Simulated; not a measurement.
**Al, beta-Sn type: geometry optimisation**

Level of theory: DFT, RPBE, plane waves (420 eV) with PAW, scalar-relativistic. The PAW files were generated under PBE, with cores re-solved for the functional.

k-point mesh 13×13×9, Fermi-Dirac smearing 0.1 eV, no spin polarisation. Cell and atoms relax.

Starting structure:

```yaml
crystal:
  lattice:
    - [-2.51794, 2.51794, 1.37480]
    - [2.51794, -2.51794, 1.37480]
    - [2.51794, 2.51794, -1.37480]
  atoms:
    - { symbol: Al, position: [0.00000, 0.00000, 0.00000] }
    - { symbol: Al, position: [0.75000, 0.25000, 0.50000] }
```

Question: What cell does the relaxation end in?

Answer: C2/c with a = 2.820 Å, b = 8.812 Å, c = 2.900 Å, β = 90.61°; 18.02 Å³ per atom against 17.43 at the start (3.4 %).

The cell has left the beta-Sn structure type; it ends in C2/c.

Question: How much energy does the relaxation gain?

Answer: 262.3 meV per atom.

The k-point mesh keeps fewer symmetry operations than the starting structure has, so the cell can leave it.

The RPBE relaxation behind this (2 atoms in its input) took 60 s (wall time) on 2 threads of Arm Neoverse V1. The host was shared, so the time is rough. The program was a development build.
